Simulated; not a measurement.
This is a band-structure calculation with a plane-wave code on a 10-atom cell of AlBO3 built on β-Ga2O3 (relaxed group Cm); the level of theory is PBE. The geometry is the r2SCAN minimum.

Input (YAML):
```yaml
crystal:
  lattice:
    - [5.0662474245, -1.4025406254, -1.0502315048]
    - [5.0662474245, 1.4025406254, -1.0502315048]
    - [-2.113854055, 0.0, 6.4202474336]
  atoms:
    - { symbol: Al, position: [0.6917111223, 0.6917111223, 0.1906669106] }
    - { symbol: B, position: [0.3147675619, 0.3147675619, 0.8264256087] }
    - { symbol: Al, position: [0.0094053684, 0.0094053684, 0.7011077758] }
    - { symbol: B, position: [0.9633068524, 0.9633068524, 0.2314502306] }
    - { symbol: O, position: [0.5519270206, 0.5519270206, 0.2761290748] }
    - { symbol: O, position: [0.4095782455, 0.4095782455, 0.7215382396] }
    - { symbol: O, position: [0.1677067411, 0.1677067411, 0.6778148378] }
    - { symbol: O, position: [0.8901941681, 0.8901941681, 0.3665140048] }
    - { symbol: O, position: [0.8612489792, 0.8612489792, 0.9829833587] }
    - { symbol: O, position: [0.1401539404, 0.1401539404, 0.0253699585] }
kpoints:
  mp_grid: { grid: [10, 10, 4] }
  band_path:
    path:
      - [[0.0, 0.0, 0.0], [-0.2744624712031, 0.2744624712031, 1.6220090317e-18]]
      - [[-0.7255375287969, -0.2744624712031, -1.118097827394e-16], [-0.5, -0.5, -1.118097827394e-16], [0.0, 0.0, 0.0], [-0.5, -0.5, 0.5], [-0.7442260585469, -0.2557739414531, 0.5]]
      - [[-0.2557739414531, 0.2557739414531, 0.5], [-9.901950650234e-19, -9.901950650234e-19, 0.5], [0.0, 0.0, 0.0]]
      - [[-0.5, -4.030994850261e-17, 0.5], [0.0, 0.0, 0.0], [-0.5, -3.72219821642e-17, -5.590489136969e-17]]
    npoints: 10
hamiltonian:
  xc: pbe
scf:
  occupations: { method: fermi_dirac, width: 0.02 }
  n_extra_bands: 6
output:
  forces: true
  stress: true
  eigenvalues: true
```

Run as `dft run input.yaml --threads 4 --pin off --max-ram 6451MiB --backend cpu --events-out ev --progress --plain --runs-dir out`. Wall time 12 s on 4 threads of Arm Neoverse V2, with other jobs on the host, load about 0.6 per core; peak host memory 0.5 GiB.

The log, with set-up remarks and timings taken out:
```
Functional definition: PBE
Crystal: 10 atoms, lattice volume = 85.012 Å³
Basis set: ecut = 420 eV, 1661 PW (Γ), FFT grids on a1−a2, a2, a1+a3
Bands: 30, of which v1, the nominal top of the filled ones, is band 24 counted from 1 (23 counted from 0)
Symmetry: 2 space group operations
Space group: Cm (ITA 8)
k-points: 117 of 400 (time reversal used)
SCF iter   1: HF=-4800.797501 eV  Δρ=4.80e-3  dr2=1.99e-2
preconditioner: auto → Resta (q_TF=auto, 2.480 Å⁻¹)  ε∞=4.1  [insulator: Δε(μ)=4.582 eV  σ=0.020 eV  ℏωp=27.9 eV]
SCF iter   2: HF=-4800.795367 eV  Δρ=2.11e-3  dr2=3.25e-3
SCF iter   3: HF=-4800.795364 eV  Δρ=8.97e-4  dr2=1.00e-3
SCF iter   4: HF=-4800.795294 eV  Δρ=2.05e-4  dr2=3.90e-5
SCF iter   5: HF=-4800.795240 eV  Δρ=9.60e-5  dr2=5.60e-6
SCF iter   6: HF=-4800.795240 eV  Δρ=3.09e-5  dr2=5.69e-7
SCF iter   7: HF=-4800.795240 eV  Δρ=5.92e-6  dr2=3.03e-8
SCF 1 converged in 7 iterations: F = -4800.795240 eV  dr2 = 3.03e-8
SCF converged after 7 iterations
Free energy (F): -4800.795240 eV
Fermi energy:    9.151654 eV
--- Per-component energies (eV) ---
  E_band       = -36.873788
  E_kinetic    = 1217.597462
  E_local      = -2306.876875
  E_nonlocal   = 331.026215
  E_hartree    = 829.212266
  E_xc         = -589.906613
  E_vxc        = -703.930299
  E_paw        = -2045.804521
  E_vpaw       = -233.131342
  E_ewald      = -2236.058327
--- Forces (eV/Å), atoms counted from 1 ---
  atom   1  Al      0.03996      0.00000      0.09071
  atom   2  B       0.09339      0.00000      0.20935
  atom   3  Al    -0.00775      0.00000    -0.00550
  atom   4  B       0.12518      0.00000    -0.02025
  atom   5  O     -0.06060      0.00000      0.16224
  atom   6  O     -0.11696      0.00000    -0.08643
  atom   7  O     -0.01041      0.00000    -0.25307
  atom   8  O       0.00223      0.00000      0.13922
  atom   9  O     -0.06803      0.00000    -0.07904
  atom  10  O       0.00309      0.00000    -0.15737
--- Stress (GPa, compression-positive) ---
        6.934577       0.000000       0.008060
        0.000000       5.929284       0.000000
        0.008068       0.000000       6.157686
  P = ⅓ Tr σ = 6.3405 GPa (63.405 kbar)
```

Levels along the path, in eV from the valence top (v1 is the last filled band, c1 the first empty one):
```csv
point,distance (1/Å),v1,c1
Γ,0.00,-0.01,4.43
·,0.61,-0.46,6.13
C,1.23,-0.60,6.40
C₂,1.23,-0.60,6.40
·,1.63,-0.29,5.74
·,2.14,-0.09,5.54
Y₂,2.24,-0.08,5.48
·,2.52,-0.05,5.22
·,2.87,-0.01,4.47
Γ,2.94,-0.01,4.43
·,3.19,-0.01,4.82
·,3.51,0.00,5.58
M₂,3.58,0.00,5.62
·,4.01,-0.50,5.81
·,4.56,-0.64,6.57
D,4.67,-0.58,6.55
D₂,4.67,-0.58,6.55
·,5.01,-0.49,6.48
·,5.59,-0.21,5.24
A,5.82,-0.09,4.95
·,5.98,-0.08,4.87
·,6.24,-0.02,4.49
Γ,6.35,-0.01,4.43
L₂,6.35,-0.57,6.86
·,6.60,-0.61,6.66
·,7.20,-0.22,5.24
Γ,7.57,-0.01,4.43
·,7.80,-0.14,4.83
·,8.39,-0.57,6.41
V₂,8.74,-0.59,6.50
```

The PBE gap is indirect, 4.43 eV (M₂ to Γ), below the direct gap of 4.44 eV at Γ. Least and direct gap differ so little that the kind isn't settled. With the atoms held, the mean pressure is +6.34 GPa (compression positive). The largest force is 0.25 eV/Å.

(Calculated; spin-unpolarised; the phase may be known or hypothetical.)
